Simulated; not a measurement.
GeSe (rocksalt) was relaxed with r2SCAN, strained in 2 ways (changes of length per length), its atoms relaxed again with r2SCAN, and run with r2SCAN. No spin polarisation. The prototype was imposed, so other structures may be more stable.

Uniaxial -1.39 % along x, other directions held. Input:
```yaml
crystal:
  lattice:
    - [0.0, 2.8108905636, 2.8108905636]
    - [2.7718191847, 0.0, 2.8108905636]
    - [2.7718191847, 2.8108905636, 0.0]
  atoms:
    - { symbol: Ge, position: [0.0, 0.0, 0.0] }
    - { symbol: Se, position: [0.5, 0.5, 0.5] }
kpoints:
  mp_grid: { grid: [8, 8, 8] }
  band_path:
    path:
      - [0.0, 0.0, 0.0]
      - [0.5, 0.0, 0.5]
      - [0.625, 0.25, 0.625]
      - [0.375, 0.375, 0.75]
      - [0.5, 0.5, 0.5]
      - [0.5, 0.25, 0.75]
      - [-0.020833, -0.015544, 0.488607]
      - [-0.001465, -0.019531, 0.486816]
    npoints: 1
hamiltonian:
  xc: r2scan
scf:
  occupations: { method: fermi_dirac, width: 0.02 }
  n_extra_bands: 4
output:
  forces: true
  stress: true
  eigenvalues: true
  write_density: true
  write_potential: true
  elf: true
  volumetric_format: npy
```

Main results, then levels in eV from the Fermi energy at the points of the path (names of the unstrained zone, bands numbered from 0):
```
Crystal: 2 atoms, lattice volume = 43.801 Å³
Basis set: ecut = 500 eV, 1115 PW (Γ)
Symmetry: 16 space group operations
Space group: I4/mmm (ITA 139)
k-points: 59 of 512
Free energy (F): -9781.299928 eV
Fermi energy:    10.022988 eV
--- Stress (GPa, compression-positive) ---
        2.443618       0.000000       0.000000
        0.000000       0.067240       0.000000
        0.000000       0.000000       0.067240
  P = ⅓ Tr σ = 0.8594 GPa (8.594 kbar)
```
```tsv
point	band_11	band_12	band_13	band_14	band_15	band_16	band_17
Γ	-5.728	-2.997	-2.813	-2.813	3.915	3.915	4.333
X	-7.839	-7.057	-4.879	-4.684	2.862	5.543	5.980
U	-9.114	-6.564	-4.204	-3.454	3.352	3.738	5.409
K	-9.114	-6.564	-4.204	-3.454	3.352	3.738	5.409
L	-10.290	-2.612	-2.577	-0.034	0.034	0.326	0.404
W	-9.080	-6.099	-6.099	-1.217	1.002	5.605	5.605
(-0.021,-0.016,0.489)	-10.286	-2.652	-2.591	-0.143	0.006	0.408	0.530
(-0.001,-0.020,0.487)	-10.284	-2.624	-2.619	-0.151	-0.004	0.338	0.619
```

With r2SCAN the valence top lies at L and the conduction bottom at k = (-0.001, -0.020, 0.487), 0.03 eV higher; the smallest vertical gap, at L, is 0.07 eV. (With 0.02 eV of smearing so small a gap leaves both edges partly filled, and it could close between the points sampled.) The mean pressure at these positions is +0.86 GPa, compression counted positive.

Question: Xy shear, engineering strain (angle) -3.61 % gives these blocks instead:
```yaml
crystal:
  lattice:
    - [-0.0507365747, 2.8108905636, 2.8108905636]
    - [2.8108905636, -0.0507365747, 2.8108905636]
    - [2.7601539889, 2.7601539889, 0.0]
  atoms:
    - { symbol: Ge, position: [0.0, 0.0, 0.0] }
    - { symbol: Se, position: [0.5, 0.5, 0.5] }
kpoints:
  mp_grid: { grid: [8, 8, 8] }
  band_path:
    path:
      - [0.0, 0.0, 0.0]
      - [0.5, 0.0, 0.5]
      - [0.625, 0.25, 0.625]
      - [0.375, 0.375, 0.75]
      - [0.5, 0.5, 0.5]
      - [0.5, 0.25, 0.75]
      - [-0.020182, 0.496419, -0.012614]
      - [-0.020508, -0.013102, 0.496094]
    npoints: 1
output:
  forces: true
  stress: true
  eigenvalues: true
```
What comes out?

Answer:
```
Crystal: 2 atoms, lattice volume = 44.404 Å³
Basis set: ecut = 500 eV, 1131 PW (Γ)
Symmetry: 8 space group operations
Space group: Immm (ITA 71)
k-points: 95 of 512
Free energy (F): -9781.300009 eV
Fermi energy:    9.767138 eV
--- Stress (GPa, compression-positive) ---
        0.020703       1.005014       0.000000
        1.005014       0.020703       0.000000
        0.000000       0.000000      -0.089085
  P = ⅓ Tr σ = -0.0159 GPa (-0.159 kbar)
```
```tsv
point	band_11	band_12	band_13	band_14	band_15	band_16	band_17
Γ	-5.766	-2.980	-2.794	-2.586	3.974	4.043	4.140
X	-7.822	-6.909	-4.674	-4.673	2.951	5.639	5.689
U	-9.008	-6.426	-4.107	-3.411	3.405	3.641	5.419
K	-8.937	-6.415	-4.301	-3.459	3.393	3.531	5.658
L	-10.091	-2.627	-2.528	-0.132	-0.098	0.270	0.417
W	-8.935	-5.999	-5.993	-1.275	0.966	5.665	5.681
(-0.020,0.496,-0.013)	-10.223	-2.519	-2.394	-0.010	0.131	0.550	0.723
(-0.021,-0.013,0.496)	-10.085	-2.638	-2.565	-0.238	-0.106	0.293	0.572
```
r2SCAN gives no gap: the lowest nominally empty band dips 0.20 eV below the top of the last filled one (its bottom at k = (-0.021, -0.013, 0.496), the top at L (0, -1/2, 0)), so the cell is a metal or semimetal at this level. The mean stress is close to zero (-0.02 GPa).

Spin-orbit coupling is left out.

Time and hardware: of two timed runs behind this (r2SCAN single point; inputs of 2 atoms), the shorter needed 5.1 s of wall time and the longer 8.4 s, on 4 threads (processor not recorded). Launch command: `dft run input.yaml --threads 4 --pin off --max-ram 3686MiB --backend cpu --events-out ev --progress --plain --runs-dir out`. The program was a development build.
